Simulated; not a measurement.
A crystal relaxed with r2SCAN in a PAW code has space group P-43m (No. 215) and a = 5.329 Å.

```json
{"atom": "Xx", "site": "1a", "x": "0.0000", "y": "0.0000", "z": "0.0000"}
{"atom": "Al", "site": "4e", "x": "0.7819", "y": "0.7819", "z": "0.7819"}
{"atom": "As", "site": "3c", "x": "0.5000", "y": "0.5000", "z": "0.0000"}
```

r2SCAN gives a direct gap of 0.36 eV at R. A second conduction valley, at Γ, lies only 4 meV higher, so their order isn't settled. HSE06 gives an indirect gap of 0.66 eV, from R to Γ; the least direct gap is 0.69 eV at R. A second conduction valley, at R, lies only 22 meV higher, so their order isn't settled. PBE gives no gap: the lowest nominally empty band dips 0.02 eV below the top of the last filled one (its bottom at Γ, the top at R), so the cell is a metal or semimetal at this level. Meshes: r2SCAN 6×6×6, HSE06 4×4×4, PBE 6×6×6.

**Question.** Which element is Xx?
A. Bi
B. N
C. Sb
D. P

**Answer.** B. Xx is N: an ordered 8-atom cell of Al4As3N on the zincblende lattice (P-43m). Around N lie 4 Al at 2.01 Å; around Al lie 1 N at 2.01 Å and 3 As at 2.42 Å; around As lie 4 Al at 2.42 Å.

All values are calculated for a non-magnetic cell, which may be hypothetical.

The runs are scalar-relativistic, without spin-orbit coupling.

The meshes of the hybrids are coarse, so their gaps aren't converged to the digits shown.

Timing: 5 timed runs behind this (inputs of 8 atoms) took 9.6 to 36 s of wall time each (median 16 s), on 2 threads of AMD EPYC 7R13 (Zen 3), plus one NVIDIA H100 GPU for one of the runs. Among them: r2SCAN single point, 9.6 s on 2 threads; HSE06 single point, 36 s on one NVIDIA H100 GPU, with 2 threads. Each time covers all that its run computed. The hosts were shared with other jobs. The program was a development build.
